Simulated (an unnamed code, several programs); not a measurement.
LaBi built on the rocksalt prototype, relaxed with PBE in the unnamed code (plane waves, PAW): it is cubic, Fm-3m (No. 225); a = 6.664 Å in the conventional setting, 37.00 Å³ an atom. La is surrounded by 6 Bi at 3.33 Å; Bi is surrounded by 6 La at 3.33 Å. The cell was then scaled with its shape and fractional coordinates held. Calculated for a static, non-magnetic cell.

```
V (Å³/atom)  E (meV/atom)
     34.776         21.90
     36.996          0.00
     38.106          4.82
     39.216         18.12
```

Q: Pass a cubic E = c₀ + c₁u + c₂u² + c₃u³, with u = V − 37.274 Å³, through these points.

A: c₀ = 0.33, c₁ = +2.279, c₂ = 3.905, c₃ = -0.1858 (meV and Å³).

Q: Where is the minimum, and what bulk modulus follows?

A: dE/du = 0 at u = -0.286, so V₀ = 36.99 Å³. B = V₀ d²E/dV² = 36.99 × (2c₂ + 6c₃u) = 36.99 × 8.129 = 301 meV/Å³, and 1 meV/Å³ is 0.16022 GPa: 48 GPa. A third-order Birch-Murnaghan fit to all five points gives 36.98 Å³ and 48 GPa.

Q: Predict the energy and the pressure at the withheld volume, 35.886 Å³.

A: With u = -1.388: E ≈ 5.19 meV and P = −dE/dV ≈ +1.54 GPa. The run gives 5.13 meV and, from its stress, +1.54 GPa.

Timing: 5 of the runs behind this (PBE single point; inputs of 2 atoms) took 1.3 to 1.6 s of wall time each (median 1.6 s), on 2 threads of Intel Xeon Platinum 8259CL (Skylake/Cascade Lake). The hosts were shared, and the unnamed code was a development build.
